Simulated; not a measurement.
Cu Kα1 powder pattern (kinematic, no thermal factors).
| 2θ (°) | relative intensity |
| --- | --- |
| 11.63 | 29 |
| 27.32 | 15 |
| 29.79 | 100 |
| 35.40 | 11 |
| 36.27 | 18 |
| 40.86 | 17 |
| 45.29 | 27 |
| 46.00 | 56 |
| 47.83 | 11 |
| 55.96 | 8 |
| 56.38 | 16 |
| 57.78 | 2 |
| 63.76 | 3 |
| 65.07 | 20 |
| 67.98 | 6 |
| 68.36 | 7 |
| 68.91 | 6 |
| 74.73 | 8 |
| 75.10 | 12 |
| 77.00 | 10 |
| 81.44 | 4 |
| 83.49 | 5 |
| 83.84 | 5 |
| 87.86 | 5 |

The pattern is computed from a structure relaxed with DFT PBE, scalar-relativistic, plane waves, PAW, and for the lanthanide a 4f-in-core norm-conserving potential. No spin polarisation. Its elements are Dy, F, Pd.

Give the structure.

DyPd$_{2}$F.
Space group P-4m2 (No. 115). a = 3.261 Å, b = 3.261 Å, c = 7.601 Å, α = 90.00°, β = 90.00°, γ = 90.00°
| atom | site | symmetry | x | y | z |
| --- | --- | --- | --- | --- | --- |
| Dy | 1b | -4m2 | 0.5000 | 0.5000 | 0.0000 |
| Pd | 2g | 2mm. | 0.5000 | 0.0000 | 0.7251 |
| F | 1d | -4m2 | 0.0000 | 0.0000 | 0.5000 |

A pattern alone doesn't exclude other cells with like lines; this is the one computed.

Another cell of DyPd2F relaxed alike, in P4/mmm, lies 0.60 eV/atom lower, so this cell isn't the stable form at this level.

It was reached by relaxing an invented guess, and it needn't be the stable form of this composition.

The lanthanide is trivalent by construction, without f bands, f moments or other valences.

Wall time of the runs with 4 atoms in the input, where recorded: PBE single point, 3.7 min; PBE cell relaxation (2 runs), 4 to 4.8 min each. They ran on one thread of Intel Xeon at 2.7 GHz. Launch command: `dft run input.yaml --threads 1 --pin off --max-ram 2560MiB --backend cpu --events-out ev --progress --plain --runs-dir out`. This isn't a like-for-like benchmark. The hosts were shared, so the times are rough. The program was a development build.
